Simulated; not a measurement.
A plane-wave DFT run (scalar-relativistic PAW potentials unless the input names others): input and command.

```yaml
crystal:
  lattice:
    - [3.4096709167, 0.0, 0.0]
    - [0.0, 3.4096709167, 0.0]
    - [0.0, 0.0, 3.4181779523]
  atoms:
    - { symbol: Sb, position: [0.5, 0.5, 0.5] }
    - { symbol: Pd, position: [0.0, 0.0, 0.0] }
basis:
  ecutwfc: 420
kpoints:
  mp_grid: { grid: [18, 18, 14] }
hamiltonian:
  xc: pbe
scf:
  occupations: { method: fermi_dirac, width: 0.3 }
  n_extra_bands: 0
  max_iter: 60
output:
  forces: true
  eigenvalues: true
  stress: true
```

```bash
dft run input.yaml --threads 1 --pin off --max-ram 2560MiB --backend cpu --events-out ev --progress --plain --runs-dir out
```

Q: Will this input run?

A: The program refuses it, because of too few bands (scf.n_extra_bands: not typed → 0). Also changed, but not at fault: scf.occupations: {"method": "gaussian", "width": 0.1} → {"method": "fermi_dirac", "width": 0.3}. With the sound run's settings it is accepted.

Abridged log:
```
Error: inconsistent input (scf.n_extra_bands, scf.occupations.method): n_bands = 17 leaves no empty band above the 17 bands per channel that the deck's 33 electrons occupy, and the occupations search for the Fermi level (a smearing at a finite width, or tetrahedra): a level found among occupied bands alone can fill a metal as an insulator; raise scf.n_extra_bands until at least 18 bands are solved (omitted, it auto-derives to 22) (see scf.n_extra_bands in the input reference)
```